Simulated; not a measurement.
Level of theory: DFT PBE, scalar-relativistic, plane waves, PAW. Settings: cutoff 420 eV, Γ-centred meshes spaced at most about 0.3 Å⁻¹, and about 0.25 Å⁻¹ or finer for metals (2π included), Gaussian smearing. No spin polarisation in the final relaxations.

Temperature and zero-point effects are left out.

Compare these two cells of Si2Se, each relaxed at this level.

A.

```xyz
6
Lattice="5.6562 0.0000 0.0000 0.0000 5.6562 0.0000 0.0000 0.0000 5.6562" Properties=species:S:1:pos:R:3 pbc="T T T"
Si    4.2421    4.2421    4.2421
Si    1.4140    1.4140    4.2421
Si    1.4140    4.2421    1.4140
Si    4.2421    1.4140    1.4140
Se    0.0000    0.0000    0.0000
Se    2.8281    2.8281    2.8281
```

B.

```xyz
6
Lattice="0.0000 3.7419 3.7419 3.7419 0.0000 3.7419 3.7419 3.7419 0.0000" Properties=species:S:1:pos:R:3 pbc="T T T"
Si    2.8065    0.9355    2.8065
Si    2.8065    2.8065    0.9355
Si    0.9355    2.8065    2.8065
Si    0.9355    0.9355    0.9355
Se    5.6129    5.6129    5.6129
Se    3.7419    3.7419    3.7419
```

Question: Which would you expect to be lower, and how large is the difference?

Answer: B is lower, by 0.62 eV/atom. A has the cuprite type, space group Pn-3m (No. 224), 30.2 Å³/atom and no gap on its mesh; B has space group Fd-3m (No. 227), 17.5 Å³/atom and no gap. Counting Se atoms around Si (those within 1.25 times the shortest such distance or 1.15 times the sum of covalent radii; the shortest distance is added where it is long for a bond), A has Si 2 and B has Si 6 from 3.1 Å. The denser one is the lower, and pressure would at first widen the difference. Even the lower one lies +0.64 eV/atom against the reference forms of the elements (uncorrected), so neither is stable at this level. Both come from invented guesses. A third cell relaxed alike, in C2/m, lies 0.59 eV/atom below the lower of the two.

A magnetic state wasn't ruled out in cells without spin, among them Pn-3m, Fd-3m. Cells relaxed within their symmetry can be saddle points.

Run times: 3 of the runs behind this (PBE cell relaxation; inputs of 6 atoms) needed 13 to 82 s of wall time each, on one thread of Intel Xeon 6975P-C (Granite Rapids). Launch command: `dft run input.yaml --threads 1 --pin off --max-ram 2560MiB --backend cpu --events-out ev --progress --plain --runs-dir out`. The hosts were shared, so the times are rough. The program was a development build.
